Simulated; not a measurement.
# MgTi2O4, a known structure type with other elements, at an estimated volume

```yaml
crystal:
  lattice:
    - [0.00000, 4.22233, 4.22233]
    - [4.22233, 0.00000, 4.22233]
    - [4.22233, 4.22233, 0.00000]
  atoms:
    - { symbol: Mg, position: [0.12500, 0.12500, 0.12500] }
    - { symbol: Mg, position: [0.87500, 0.87500, 0.87500] }
    - { symbol: Ti, position: [0.50000, 0.50000, 0.50000] }
    - { symbol: Ti, position: [0.00000, 0.50000, 0.50000] }
    - { symbol: Ti, position: [0.50000, 0.50000, 0.00000] }
    - { symbol: Ti, position: [0.50000, 0.00000, 0.50000] }
    - { symbol: O, position: [0.26170, 0.26170, 0.26170] }
    - { symbol: O, position: [0.28510, 0.73830, 0.73830] }
    - { symbol: O, position: [0.26170, 0.26170, 0.71490] }
    - { symbol: O, position: [0.73830, 0.28510, 0.73830] }
    - { symbol: O, position: [0.71490, 0.26170, 0.26170] }
    - { symbol: O, position: [0.73830, 0.73830, 0.73830] }
    - { symbol: O, position: [0.26170, 0.71490, 0.26170] }
    - { symbol: O, position: [0.73830, 0.73830, 0.28510] }
```

The numbers come from plane-wave PAW DFT: PBE, with U_eff = 3.19 eV on Ti d (all-electron-ortho-atomic projectors), collinear spin, 420 eV, 5×5×5 Γ-centred k points, methfessel-paxton occupations (width 0.0746 eV). Nothing was relaxed.

Magnetic state (reached from a saved solution, and it need not be the lowest): Ti3 up, Ti4 up, Ti5 down, Ti6 down.

(1) Describe some of the short contacts.

(2) Is there a gap, and of what kind?

(3) How large are the moments?

(4) What is the character of the valence top and the conduction bottom?

(5) Is the cell too large or too small?

Origin: a known structure type with other elements, at an estimated volume, so it need not be a known compound. Caveats: atoms or cell far from equilibrium.

Answers

(1) Mg–O at 2.00 Å: least valence density 0.33 e/Å³ and ELF 0.07 there, a closed-shell (ionic or weak) contact. Ti–O at 2.02 Å: least valence density 0.60 e/Å³ and ELF 0.18 there. These are pseudo-fields; inside the PAW spheres they differ from the all-electron ones.

(2) The gap is 1.54 eV, indirect or between spins (the least direct gap found is 1.98 eV).

(3) Ti3 +0.83, Ti4 +0.84, Ti5 -0.84, Ti6 -0.83 μB of spin moment in Bader basins; net size 0.00 μB a cell.

(4) Within 0.7 eV of the edges, the states project mainly on Ti d (79 %) and O p (19 %) below the gap and on Ti d (83 %) above it.

(5) The pressure is 17.1 GPa (compression positive), so with the atoms held at these fractions the cell would first expand; the forces are large, so a full relaxation may end otherwise.

Time and hardware: the run behind this (14 atoms in its input) took 4.9 min of wall time on 2 threads (processor not recorded). The program was a development build.
